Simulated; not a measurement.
In2PN as one 8-atom ordering (P3m1) on the wurtzite lattice, relaxed with r2SCAN. Space group P3m1 (No. 156), trigonal; a = 3.854 Å, c = 12.633 Å in the conventional setting, 20.31 Å³ an atom. Around N lie 4 In at 2.15–2.29 Å; around P lie 4 In at 2.46–2.53 Å; around N lie 4 In at 2.18–2.29 Å; around P lie 4 In at 2.46–2.57 Å; around In lie 4 N at 2.15–2.29 Å; around In lie 4 P at 2.46–2.53 Å; around In lie 1 N at 2.18 Å and 3 P at 2.46 Å; around In lie 3 N at 2.29 Å and 1 P at 2.57 Å.

```
N P In
1.0
     3.85410    0.00000    0.00000
    -1.92705    3.33775    0.00000
     0.00000    0.00000   12.63318
N P In
2 2 4
Direct
  0.66667 0.33333 0.98348
  0.33333 0.66667 0.77046
  0.66667 0.33333 0.51408
  0.33333 0.66667 0.23028
  0.66667 0.33333 0.81297
  0.66667 0.33333 0.31366
  0.33333 0.66667 0.59802
  0.33333 0.66667 0.02704
```

The questions ask for values computed with an electronic-structure code on this geometry. These are computed values for a non-magnetic cell that may be hypothetical; none is a measurement.

Given (12×12×2 mesh): PBE gives no gap: the lowest nominally empty band dips 0.23 eV below the top of the last filled one (its bottom at K–Γ (0.80 of the way from K), the top at Γ), so the cell is a metal or semimetal at this level.

(1) What does PBE+SOC give for the gap (12×12×2 mesh)?

(2) Estimate the gap with r2SCAN on 12×12×2.

(3) What do these levels agree on?

Answers

(1) With PBE+SOC the bands overlap by 0.20 eV (counted from 1, band 72 peaks at Γ and band 73 bottoms out at K–Γ (0.80 of the way from K)): no gap.

(2) With r2SCAN the bands overlap by 0.15 eV (counted from 1, band 36 peaks at Γ and band 37 bottoms out at K–Γ (0.80 of the way from K)): no gap.

(3) No level opens a gap, but no hybrid is among them, and semilocal functionals can close a real gap.

Only the levels marked +SOC include spin-orbit coupling.

Where an edge lies off the special points, it is a point of the mesh or the k point where a search put PBE's edge or least direct gap, reused for the other functionals, whose own edges may lie a little apart.

Cost: 5 timed runs behind this (inputs of 8 atoms) took 7.8 to 36 s of wall time each (median 31 s), on 4 threads of Intel Xeon 6975P-C (Granite Rapids). Of these: PBE band structure, 7.8 s; r2SCAN single point, 8.2 s; PBE relaxation, 31 s; r2SCAN relaxation, 34 s. Launch command: `dft run input.yaml --threads 4 --pin off --max-ram 6451MiB --backend cpu --events-out ev --progress --plain --runs-dir out`. This isn't a like-for-like benchmark. The hosts were shared with other jobs. The program was a development build.
